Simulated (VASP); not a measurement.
# SiH10C3O6 in VASP: a series of runs, part 2 of 3

VASP 6.6.1.

## 3. Single point, PBEsol

INCAR reads:

```
SYSTEM = SiH10C3O6
ALGO     = Normal         ! electronic algorithm
EDIFF    = 1E-7           ! SCF threshold, eV
ENCUT    = 520            ! plane-wave cutoff, eV
GGA      = PS             ! functional
ISIF     = 2              ! what is computed and relaxed
ISMEAR   = -1             ! smearing method
LASPH    = .True.         ! aspherical terms in the spheres
LCHARG   = .False.        ! write CHGCAR
LREAL    = Auto         
LWAVE    = .False.        ! write WAVECAR
NBANDS   = 88             ! bands
NELM     = 100            ! most SCF steps
PREC     = Accurate       ! precision mode
SIGMA    = 0.02           ! smearing width, eV
```

KPOINTS reads:

```
k-points
0
Gamma
  1 1 1
  0 0 0
```

POSCAR reads:

```
SiH10C3O6
1.0
    7.9675770000      0.0000000000      0.0000000000
    0.0000000000      7.9675770000      0.0000000000
    0.0000000000      0.0000000000      7.9675770000
Si H O C
2 20 12 6
Direct
    0.3233730907      0.9915436023      0.3274270208
    0.6625226214      0.1630859670     -0.0563659441
    0.4176803061      1.1123833507      0.4375106761
    0.2114319071      0.8807696493      0.4163624650
    0.2300071904      1.0871310061      0.1895180931
    0.4481663622      0.9002109424      0.2109298724
    0.7757188917      0.2689776327      0.0449321042
    0.5045072046      0.1107363004      0.0378910678
    0.6263008189      0.2841767328     -0.1994834816
    0.7555747500      0.0216376949     -0.1339554045
   -0.0436268140      0.5596180621      0.8276543797
    0.2114068054      0.7011416394      0.6328900242
    0.1802430024      0.0050956520      0.7657409524
    0.2824070605      0.2970664733      0.9394324021
    0.6935609157      0.8063932109      0.2826706287
    0.9935517410      0.9531253981      0.2006005088
    0.4351009096      0.6277190669      0.9399595385
    0.7201687539      0.7139811765      0.7001877735
    0.7662178853      0.1413855178      0.4190232488
    0.9198279477      0.4584455224      0.4749122600
    0.6389018895      0.6027302905      0.0681888609
    0.3758859186      0.5309895342      0.3160810369
    0.0327828649      0.5447829371      0.7395974962
    0.0286661804      0.8327625827      0.7325815615
    0.2667310275      0.0824089933      0.8150282074
    0.0353934452      0.2230665609      0.9286512073
    0.7581225760      0.9064110708      0.2684630472
    0.9635175161      0.7092494996      0.2585102096
    0.4883667896      0.6951046723      0.8202870208
    0.7336483852      0.6116037536      0.9204178384
    0.7713009865      0.2639321842      0.4238553327
    1.0469933331      0.2308229968      0.4179815269
    0.5845189824      0.5843181685      0.1932457007
    0.3441824284      0.5589905187      0.0602065095
    0.0898265558      0.6960334365      0.6971002602
    0.1826778706      0.2075536892      0.8987424910
    0.9092475667      0.8508609330      0.2419807176
    0.6476121913      0.6758641931      0.8070960594
    0.9264799073      0.3153028832      0.4442253900
    0.4291894512      0.5575722707      0.1914258249
```

Potentials or basis: VASP PAW PBE potentials, release 64 (Si, H, O, C).

On the command line:

```
$ cat potpaw_PBE.64/Si/POTCAR potpaw_PBE.64/H/POTCAR potpaw_PBE.64/O/POTCAR potpaw_PBE.64/C/POTCAR > POTCAR
$ mpirun -np 1 vasp_gam > vasp.out
```

OUTCAR:

```text
SYSTEM = SiH10C3O6
   EDIFF = 1E-7
   ENCUT = 520
   GGA = PS
   ISIF = 2
   ISMEAR = -1
   LASPH = .True.
   LREAL = Auto
   NELM = 100
   PREC = Accurate

 ion  position               nearest neighbor table
   1  0.323  0.992  0.327-   4 1.44   3 1.50   5 1.53   6 1.54
   2  0.663  0.163  0.944-   7 1.48  10 1.48   9 1.52   8 1.52
   3  0.418  0.112  0.438-   1 1.50
   4  0.211  0.881  0.416-   1 1.44
   5  0.230  0.087  0.190-   1 1.53
   6  0.448  0.900  0.211-   1 1.54
   7  0.776  0.269  0.045-   2 1.48
   8  0.505  0.111  0.038-   2 1.52
   9  0.626  0.284  0.801-   2 1.52
  10  0.756  0.022  0.866-   2 1.48
  11  0.956  0.560  0.828-  23 0.94
  12  0.211  0.701  0.633-  35 1.10
  13  0.180  0.005  0.766-  25 1.00
  14  0.282  0.297  0.939-  36 1.12
  15  0.694  0.806  0.283-  27 0.96
  16  0.994  0.953  0.201-  37 1.11
  17  0.435  0.628  0.940-  29 1.17  34 1.32
  18  0.720  0.714  0.700-  38 1.07
  19  0.766  0.141  0.419-  31 0.98
[... 7 lines left out ...]
  27  0.758  0.906  0.268-  15 0.96  37 1.30
  28  0.964  0.709  0.259-  37 1.22
  29  0.488  0.695  0.820-  17 1.17  38 1.28
  30  0.734  0.612  0.920-  38 1.24  21 1.40
[... 253 lines left out ...]

 k-point     1 :       0.0000    0.0000    0.0000
  band No.  band energies     occupation
      1     -25.3051      2.00000
      2     -24.9276      2.00000
      3     -24.5485      2.00000
      4     -24.4134      2.00000
      5     -24.1067      2.00000
      6     -23.1529      2.00000
[... 66 lines left out ...]
     73       4.2551      0.00000
     74       4.2960      0.00000
 [bands above 74 left out]

------------------------ aborting loop because EDIFF is reached ----------------------------------------

  FORCE on cell =-STRESS in cart. coord.  units (eV):
  Direction    XX          YY          ZZ          XY          YZ          ZX
  --------------------------------------------------------------------------------------
  -------------------------------------------------------------------------------------
  Total       14.3903909      1.3302005      3.5282731      0.9775762     -0.5582018      0.0233138
  in kB       45.5831533      4.2135571     11.1761949      3.0965808     -1.7681658      0.0738492
  external PRESSURE =      20.3243018 kB  Pullay stress =       0.0000000 kB

 VOLUME and BASIS-vectors are now :
 -----------------------------------------------------------------------------
  energy-cutoff  :      520.00
  volume of cell :      505.80
      direct lattice vectors                 reciprocal lattice vectors
     7.967577000  0.000000000  0.000000000     0.125508671  0.000000000  0.000000000
     0.000000000  7.967577000  0.000000000     0.000000000  0.125508671  0.000000000
     0.000000000  0.000000000  7.967577000     0.000000000  0.000000000  0.125508671

 POSITION                                       TOTAL-FORCE (eV/Angst)
 -----------------------------------------------------------------------------------
      2.57650      7.90020      2.60880         0.770417      1.142352     -1.768634
      5.27870      1.29940      7.51848        -0.232761      0.668835     -0.380436
      3.32790      0.89542      3.48590        -0.067121     -0.202023     -0.034516
      1.68460      7.01760      3.31740        -0.416082     -0.615357      0.529225
      1.83260      0.69422      1.51000         0.117269     -0.254353      0.584515
      3.57080      7.17250      1.68060        -0.361827     -0.047191      0.779926
[... 32 lines left out ...]
      7.38180      2.51220      3.53940        -1.044937      2.874298     -0.149230
      3.41960      4.44250      1.52520        -1.326421     -0.327429      0.144679
 -----------------------------------------------------------------------------------
    total drift:                               -0.005284     -0.013199     -0.001332

  FREE ENERGIE OF THE ION-ELECTRON SYSTEM (eV)
  ---------------------------------------------------
  free  energy   TOTEN  =      -221.4844104098 eV

  energy  without entropy=     -221.4844104097  energy(sigma->0) =     -221.48441041
```

stdout:

```text
POSCAR found type information on POSCAR SiH O C
 POSCAR found :  4 types and      40 ions
 scaLAPACK will be used
 -----------------------------------------------------------------------------
|                                                                             |
|                                                                             |
|     You enforced a specific xc type in the INCAR file but a different       |
|     I HOPE YOU KNOW WHAT YOU ARE DOING!                                     |
|                                                                             |
 -----------------------------------------------------------------------------

 LDA part: xc-table for (Slater+PW92), standard interpolation
 POSCAR, INCAR and KPOINTS ok, starting setup
 FFT: planning ... GRIDC
 FFT: planning ... GRID_SOFT
 FFT: planning ... GRID
 WAVECAR not read
 entering main loop
```

It took 52 s on 1 thread of Intel Xeon 6975P-C (Granite Rapids), shared host; peak memory 0.46 GiB.

Results:

```
Free energy            : -221.4844 eV
Pressure               : 2.0 GPa
Largest force          : 3.434 eV/Å
Band gap on the k mesh : 3.98 eV, direct
```

Forces on the atoms (eV/Å):
```
Si   0.770  1.142 -1.769
Si  -0.233  0.669 -0.380
H   -0.067 -0.202 -0.035
H   -0.416 -0.615  0.529
H    0.117 -0.254  0.585
H   -0.362 -0.047  0.780
H   -0.077 -0.136  0.520
H    0.448  0.165 -0.296
H   -0.333 -0.368  0.165
H   -0.039 -0.276  0.109
H   -2.553  0.120  2.293
H    0.261 -0.847 -0.464
H   -0.007 -0.166  0.151
H   -0.243  0.107  0.099
H   -1.661 -1.382  0.484
H   -0.031  0.345 -0.011
H   -0.458  0.204 -0.663
H   -0.107  0.619 -1.296
H    0.063 -0.392 -0.429
H    0.457 -1.508 -0.292
H    0.576 -0.466  0.088
H   -0.438 -0.128 -0.010
O    2.411  0.438 -2.176
O   -0.588 -0.204  0.305
O   -1.555  0.538  0.099
O   -0.436 -0.316 -0.308
O   -0.775  1.199  0.079
O   -0.684 -0.434  0.225
O   -0.138 -0.037 -0.246
O    0.601 -0.332  1.065
O   -1.607 -0.072  0.567
O    2.049 -1.020  0.232
O    2.327  0.670  0.343
O   -0.283  0.153 -0.433
C    0.602  0.639  0.215
C    2.171 -0.330 -0.317
C    3.247  0.294 -0.698
C   -0.640 -0.316  0.893
C   -1.045  2.874 -0.149
C   -1.326 -0.327  0.145
```

Levels at points of the mesh, in eV from the valence-band top:
```tsv
k point	band 60	band 61	band 62	band 63	band 64	band 65
(0.00, 0.00, 0.00)	-0.57	-0.12	0.00	3.98	4.22	4.40
```

Caveat: the standard files for N, O and F lose accuracy on very short bonds; the PAW data sets were made with another functional, which shifts forces and pressure a little. A hybrid or GW would open this gap; PBEsol tends to underestimate it.

## 4. Single point, PBEsol

INCAR reads:

```
  PREC = Accurate
  ENCUT = 520
  EDIFF = 1E-6
  ISMEAR = -1
  SIGMA = 0.02
  LREAL = Auto
  LASPH = True
  NELM = 100
  ALGO = Normal
  ISIF = 2
  LWAVE = False
  LCHARG = False
  GGA = PS
  NBANDS = 88
```

KPOINTS reads:

```
regular mesh
0
Gamma
  1 1 1
```

POSCAR reads:

```
SiH10C3O6
1.0
    7.9675770000      0.0000000000      0.0000000000
    0.0000000000      7.9675770000      0.0000000000
    0.0000000000      0.0000000000      7.9675770000
Si H O C
2 20 12 6
Direct
    0.3169595976      0.9834231913      0.3364134416
    0.6735548335      0.1674662197     -0.0476054389
    0.4203034373      1.0843321627      0.4649343207
    0.2110930337      0.8925172609      0.4569017657
    0.1925554030      1.0830896269      0.2316890066
    0.4177932639      0.8778955007      0.2184729435
    0.7749407379      0.2608948743      0.0932654934
    0.5372398660      0.0574453187      0.0223154417
    0.6005715414      0.2933514166     -0.1850374336
    0.7915455351      0.0446057817     -0.1259605022
   -0.0315277781      0.5712527159      0.8261984792
    0.2109675250      0.6919042012      0.6110013119
    0.1477864600     -0.0008534590      0.7936791825
    0.3053751473      0.2756797958      0.9385036379
    0.6810351503      0.8558436272      0.2660281790
    1.0186660261      0.9768967404      0.2139295296
    0.4457189432      0.6618197728      0.9227899523
    0.7242603366      0.7152362632      0.6863065145
    0.7570808541      0.1572498138      0.3985653355
    0.9366084570      0.4480157518      0.4587341923
    0.6567366716      0.5919992992      0.1081884744
    0.3642763666      0.4691639629      0.2957862848
    0.0517974285      0.5553507672      0.7417687962
    0.0118103659      0.8289094665      0.7214112898
    0.2423070401      0.0737112425      0.8133087387
    0.0545962719      0.2209705661      0.9596643999
    0.7669332847      0.9451053940      0.2716133148
    0.9440511212      0.7239465649      0.2359311997
    0.4884169930      0.6991460516      0.8059162779
    0.7341504199      0.6098466322      0.9190246922
    0.7684895923      0.2742364460      0.4415771570
    1.0446463210      0.2064492129      0.4240310448
    0.5838035829      0.5784443627      0.2173559164
    0.3563567694      0.5595051042      0.0585372441
    0.0828357228      0.7064381053      0.6762783717
    0.1941619140      0.1982534966      0.9089337951
    0.9233045379      0.8768788805      0.2340234679
    0.6538499722      0.6821772792      0.8084515531
    0.9357926506      0.3124789381      0.4373851674
    0.4319129894      0.5271238671      0.1898695174
```

On the command line:

```
$ cat potpaw_PBE.64/Si/POTCAR potpaw_PBE.64/H/POTCAR potpaw_PBE.64/O/POTCAR potpaw_PBE.64/C/POTCAR > POTCAR
$ mpirun -np 1 vasp_gam > vasp.out
```

It took 49 s on 1 thread of Intel Xeon 6975P-C (Granite Rapids), shared host; peak memory 0.48 GiB.

It converged, with:

| Item | Value |
| --- | --- |
| Free energy | -221.2960 eV |
| Pressure | 0.6 GPa |
| Largest force | 4.743 eV/Å |
| Band gap on the k mesh | 4.02 eV, direct |

Forces on the atoms (eV/Å):
```
Si  -0.008  1.004  0.416
Si   0.371  0.883 -0.101
H   -0.032 -0.091 -0.857
H   -0.185 -0.564 -0.087
H    0.872 -0.098  0.012
H    0.154 -0.142  0.222
H   -0.934 -0.436 -0.847
H   -0.146  0.340  0.065
H    0.419 -0.889  0.992
H   -0.028  0.088 -0.151
H   -1.755 -0.086  1.536
H   -1.198  0.604 -0.248
H   -0.987 -0.741 -0.553
H    0.058  0.417  0.088
H    0.025 -0.142  0.235
H   -0.249 -0.094 -0.035
H   -0.576 -0.582 -0.058
H   -0.952  0.168  1.011
H   -0.052 -0.004  0.220
H    0.932  0.439 -0.072
H   -0.694  0.027  0.155
H    0.226 -0.242  0.211
O    0.960 -0.479 -1.570
O   -1.448  3.037  0.180
O    1.081 -0.359 -0.415
O   -1.590  0.439  0.709
O    0.961  0.166 -0.517
O    0.161  1.516 -0.308
O    1.440  0.714  0.005
O    0.354  0.268  0.948
O    0.669 -0.201 -0.566
O    0.152  0.798  0.029
O    1.673 -0.351  0.416
O   -0.308 -0.366 -0.226
C    3.445 -3.227  0.458
C    1.453  0.282 -0.042
C   -1.346 -1.557  0.754
C   -0.297 -0.666 -1.945
C   -1.906 -0.941  0.575
C   -0.715  1.068 -0.638
```

Stress tensor (GPa, compression positive):
```
 0.62  0.24 -0.60
 0.24  1.19  0.55
-0.60  0.55 -0.11
```

Levels at points of the mesh, in eV from the valence-band top:
```tsv
k point	band 58	band 59	band 60	band 61	band 62	band 63	band 64	band 65	band 66	band 67
(0.00, 0.00, 0.00)	-0.98	-0.95	-0.69	-0.27	0.00	4.02	4.15	4.27	4.50	4.90
```

Caveat: the standard files for N, O and F lose accuracy on very short bonds; the PAW data sets were made with another functional, which shifts forces and pressure a little. PBEsol gaps usually lie below the measured ones, often by a third to a half.

[end of part 2 of 3]
